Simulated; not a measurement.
All numbers below come from DFT PBE, scalar-relativistic, plane waves, PAW, and for the lanthanide a 4f-in-core norm-conserving potential. Settings: cutoff 660 eV, Γ-centred meshes spaced at most about 0.3 Å⁻¹, and about 0.25 Å⁻¹ or finer for metals (2π included), Gaussian smearing. No spin polarisation.

Temperature and zero-point effects are left out.

Two relaxed structures of PrHRh₃:

1.

```cif
data_structure
_symmetry_space_group_name_H-M 'P4/mmm'
_symmetry_Int_Tables_number 123
_cell_length_a 3.5194
_cell_length_b 3.5194
_cell_length_c 6.1407
_cell_angle_alpha 90.000
_cell_angle_beta 90.000
_cell_angle_gamma 90.000
_cell_volume 76.06
loop_
_atom_site_label
_atom_site_type_symbol
_atom_site_symmetry_multiplicity
_atom_site_Wyckoff_symbol
_atom_site_fract_x
_atom_site_fract_y
_atom_site_fract_z
_atom_site_occupancy
Pr1 Pr 1 d 0.50000 0.50000 0.50000 1
H1 H 1 b 0.00000 0.00000 0.50000 1
Rh1 Rh 1 c 0.50000 0.50000 0.00000 1
Rh2 Rh 2 g 0.00000 0.00000 0.79710 1
```

2.

```cif
data_structure
_symmetry_space_group_name_H-M 'P6_3/mcm'
_symmetry_Int_Tables_number 193
_cell_length_a 4.7160
_cell_length_b 4.7160
_cell_length_c 9.7606
_cell_angle_alpha 90.000
_cell_angle_beta 90.000
_cell_angle_gamma 120.000
_cell_volume 188.00
loop_
_atom_site_label
_atom_site_type_symbol
_atom_site_symmetry_multiplicity
_atom_site_Wyckoff_symbol
_atom_site_fract_x
_atom_site_fract_y
_atom_site_fract_z
_atom_site_occupancy
Pr1 Pr 2 b 0.00000 0.00000 0.00000 1
H1 H 2 a 0.00000 0.00000 0.25000 1
Rh1 Rh 6 g 0.62755 0.00000 0.25000 1
```

Question: Which is lower in energy, and by how much?

Answer: Cell 1 is lower, by 86 meV/atom. Cell 1 has space group P4/mmm (No. 123), 15.2 Å³/atom and no gap on its mesh; cell 2 has space group P6_3/mcm (No. 193), 18.8 Å³/atom and no gap. Counting Pr or Rh atoms around H (for each partner element, those within 1.25 times its shortest distance or 1.15 times the sum of covalent radii, where it is the nearest in units of that sum or under 1.3), cell 1 has H 6 and cell 2 has H 5. The denser one is the lower, and pressure would at first widen the difference. In cell 1, around Pr lie 4 H at 2.49 Å, 10 Rh at 3.07–3.09 Å and 4 Pr at 3.52 Å; around H lie 2 Rh at 1.82 Å and 4 Pr at 2.49 Å; Rh on a site of symmetry 4/mmm is surrounded by 8 Rh at 2.78 Å and 2 Pr at 3.07 Å; 1 more site not described. In cell 2, around Pr lie 2 H at 2.44 Å and 6 Rh at 3.01 Å; H has 3 Rh at 1.76 Å and 2 Pr at 2.44 Å; Rh has 1 H at 1.76 Å, 4 Rh at 2.58 Å, 1 H at 2.96 Å, 2 Pr at 3.01 Å and 2 Rh at 3.04 Å. Both come from invented guesses. The lowest form computed isn't among them: it has space group R3m (No. 160), 14.6 Å³/atom and lies 128 meV/atom below the best shown.

With hydrogen, zero-point motion can shift such differences by 10 meV/atom or more. Cells relaxed within their symmetry can be saddle points. Some structure types and database cells were kept out of the candidates from the start, so a known form may be missing.

The lanthanide is trivalent by construction, without f bands, f moments or other valences.
